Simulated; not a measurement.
ZnO built on the 4H polytype prototype: a relaxation of cell and atoms in a PAW code (PBEsol). It starts from a supercell of the PBEsol minimum, slightly strained and with each coordinate displaced at random by about 0.06 Å.

```yaml
crystal:
  lattice:
    - [3.1842011994, -0.025538417, 0.003284174]
    - [-1.6142175176, 2.7781407088, 0.005704667]
    - [0.0106705817, 0.0275630205, 10.4739310553]
  atoms:
    - { symbol: Zn, position: [0.0166568184, 0.0143466181, 0.0027388258] }
    - { symbol: Zn, position: [0.3412496526, 0.6666833206, 0.2461352503] }
    - { symbol: Zn, position: [0.0058099724, 0.0064940139, 0.5103544268] }
    - { symbol: Zn, position: [0.6391498262, 0.3192413005, 0.7510489542] }
    - { symbol: O, position: [-0.0376644609, -0.0350835051, 0.1847130383] }
    - { symbol: O, position: [0.3491371177, 0.6827278718, 0.4459175431] }
    - { symbol: O, position: [-0.0286804636, 0.0172310185, 0.6837641232] }
    - { symbol: O, position: [0.6777287942, 0.3177410169, 0.9395230936] }
kpoints:
  mp_grid: { grid: [6, 6, 2] }
hamiltonian:
  xc: pbesol
scf:
  occupations: { method: fermi_dirac, width: 0.05 }
relax:
  f_tol: 0.01
  cell: {}
  max_steps: 120
```

The trajectory has 7 recorded frames, each with positions in Å and forces in eV/Å. Some frames, the last among them, repeat a geometry solved again on a basis re-selected at its cell; pressure is positive in compression.

Step 1: energy 0.0 meV/atom from step 1, largest force component 2.076 eV/Å, pressure +5.08 GPa
```xyz
8
Lattice="3.1842 -0.0255 0.0033 -1.6142 2.7781 0.0057 0.0107 0.0276 10.4739" Properties=species:S:1:pos:R:3:forces:R:3 pbc="T T T"
Zn    0.0299    0.0395    0.0288    0.1919   -0.5426   -0.4220
Zn    0.0131    1.8502    2.5829   -1.3006   -0.8320    1.4584
Zn    0.0135    0.0320    5.3455    0.3690    0.1363   -1.9961
Zn    1.5279    0.8913    7.8704   -0.3728    0.5279    0.1956
O    -0.0613   -0.0914    1.9343    1.3638    0.9028    0.1951
O     0.0144    1.9001    4.6756   -0.4018   -0.2560   -1.1025
O    -0.1118    0.0674    7.1617    0.4674   -0.5221    2.0764
O     1.6551    0.8913    9.8445   -0.3169    0.5857   -0.4049
```

Step 2: energy -31.5 meV/atom from step 1, largest force component 1.189 eV/Å, pressure +2.53 GPa
```xyz
8
Lattice="3.2101 -0.0106 -0.0025 -1.6144 2.7731 0.0048 -0.0084 0.0130 10.4696" Properties=species:S:1:pos:R:3:forces:R:3 pbc="T T T"
Zn    0.0232    0.0494    0.0301    0.1302   -0.4396   -0.2415
Zn    0.0171    1.8596    2.6098   -0.8693   -0.6038    0.8360
Zn   -0.0134    0.0004    5.3033    0.1904    0.1108   -1.1186
Zn    1.5486    0.8879    7.8653   -0.2720    0.4104    0.0865
O    -0.0512   -0.0694    1.9608    0.9160    0.6618    0.0734
O    -0.0073    1.8705    4.6346   -0.2301   -0.1611   -0.5998
O    -0.0921    0.0423    7.1747    0.3686   -0.4126    1.1888
O     1.6344    0.9043    9.8355   -0.2338    0.4341   -0.2248
```

Step 3: energy -54.5 meV/atom from step 1, largest force component 0.046 eV/Å, pressure +0.10 GPa
```xyz
8
Lattice="3.2199 0.0008 0.0002 -1.6093 2.7864 -0.0002 0.0006 -0.0006 10.4731" Properties=species:S:1:pos:R:3:forces:R:3 pbc="T T T"
Zn   -0.0083   -0.0043    0.0167   -0.0055    0.0020   -0.0455
Zn   -0.0090    1.8517    2.6320   -0.0061    0.0037    0.0349
Zn   -0.0170   -0.0022    5.2532    0.0083   -0.0019   -0.0408
Zn    1.5952    0.9264    7.8688    0.0061   -0.0036    0.0314
O    -0.0107   -0.0065    1.9860    0.0033    0.0008    0.0267
O    -0.0150    1.8560    4.6035   -0.0027   -0.0007   -0.0184
O    -0.0137   -0.0028    7.2228   -0.0034    0.0022    0.0229
O     1.6014    0.9241    9.8399   -0.0001   -0.0026   -0.0114
```

Step 4: energy -54.5 meV/atom from step 1, largest force component 0.002 eV/Å, pressure 0.00 GPa
```xyz
8
Lattice="3.2197 -0.0027 0.0004 -1.6122 2.7909 0.0006 0.0014 0.0030 10.4703" Properties=species:S:1:pos:R:3:forces:R:3 pbc="T T T"
Zn   -0.0117   -0.0039    0.0135    0.0008    0.0003    0.0008
Zn   -0.0149    1.8563    2.6333   -0.0005    0.0001   -0.0015
Zn   -0.0130   -0.0023    5.2487   -0.0001   -0.0007    0.0009
Zn    1.5986    0.9273    7.8684    0.0001    0.0002   -0.0017
O    -0.0119   -0.0029    1.9871   -0.0005   -0.0002    0.0014
O    -0.0159    1.8571    4.6029    0.0001    0.0004   -0.0005
O    -0.0120   -0.0014    7.2222    0.0011   -0.0001    0.0011
O     1.6004    0.9282    9.8380   -0.0009    0.0000   -0.0006
```

Step 5: energy -55.8 meV/atom from step 1, largest force component 0.002 eV/Å, pressure +0.17 GPa
```xyz
8
Lattice="3.2197 -0.0027 0.0004 -1.6122 2.7909 0.0006 0.0014 0.0030 10.4703" Properties=species:S:1:pos:R:3:forces:R:3 pbc="T T T"
Zn   -0.0117   -0.0039    0.0135   -0.0001    0.0000    0.0016
Zn   -0.0149    1.8563    2.6333   -0.0014   -0.0004   -0.0007
Zn   -0.0130   -0.0023    5.2487    0.0006   -0.0007    0.0016
Zn    1.5986    0.9273    7.8684    0.0007    0.0001   -0.0010
O    -0.0119   -0.0029    1.9871    0.0005    0.0002    0.0006
O    -0.0159    1.8571    4.6029   -0.0005    0.0005   -0.0012
O    -0.0120   -0.0014    7.2222    0.0003   -0.0001    0.0004
O     1.6004    0.9282    9.8380   -0.0001    0.0004   -0.0014
```

Step 6: energy -55.7 meV/atom from step 1, largest force component 0.000 eV/Å, pressure 0.00 GPa
```xyz
8
Lattice="3.2223 -0.0004 0.0001 -1.6115 2.7910 0.0001 0.0002 0.0005 10.4693" Properties=species:S:1:pos:R:3:forces:R:3 pbc="T T T"
Zn   -0.0123   -0.0037    0.0132    0.0003    0.0002   -0.0004
Zn   -0.0133    1.8568    2.6322    0.0000    0.0000   -0.0003
Zn   -0.0129   -0.0036    5.2478    0.0001    0.0000   -0.0003
Zn    1.5990    0.9268    7.8668   -0.0002   -0.0001   -0.0003
O    -0.0127   -0.0036    1.9874    0.0001   -0.0001    0.0004
O    -0.0133    1.8569    4.6023    0.0001    0.0001    0.0003
O    -0.0122   -0.0033    7.2220    0.0001    0.0000    0.0004
O     1.5992    0.9269    9.8370   -0.0004   -0.0002    0.0003
```

Step 7: energy -55.8 meV/atom from step 1, largest force component 0.000 eV/Å, pressure +0.01 GPa
```xyz
8
Lattice="3.2223 -0.0004 0.0001 -1.6115 2.7910 0.0001 0.0002 0.0005 10.4693" Properties=species:S:1:pos:R:3:forces:R:3 pbc="T T T"
Zn   -0.0123   -0.0037    0.0132    0.0002    0.0002   -0.0005
Zn   -0.0133    1.8568    2.6322    0.0000    0.0000   -0.0004
Zn   -0.0129   -0.0036    5.2478    0.0002    0.0000   -0.0003
Zn    1.5990    0.9268    7.8668   -0.0003   -0.0001   -0.0003
O    -0.0127   -0.0036    1.9874    0.0001   -0.0001    0.0004
O    -0.0133    1.8569    4.6023    0.0000    0.0001    0.0003
O    -0.0122   -0.0033    7.2220    0.0001    0.0000    0.0004
O     1.5992    0.9269    9.8370   -0.0004   -0.0002    0.0003
```

In 5 steps the volume changed by +2.1 %; between the first SCF and the last, each on a basis chosen for its cell, the energy fell by 55.8 meV an atom. At the end: the symmetry is P6_3mc (No. 186, hexagonal); conventional cell a = 3.223 Å, c = 10.469 Å, 11.77 Å³ an atom. Zn is surrounded by 4 O at 1.97 Å; O is surrounded by 4 Zn at 1.97 Å.

Run as `dft run input.yaml --threads 4 --pin off --max-ram 4608MiB --backend cpu --events-out ev --progress --plain --runs-dir out`. Wall time 12 s on 4 threads of Intel(R) Xeon(R) 6975P-C (Granite Rapids), with other jobs on the host; peak host memory 0.51 GiB.

(Calculated; spin-unpolarised; the phase may be known or hypothetical.)
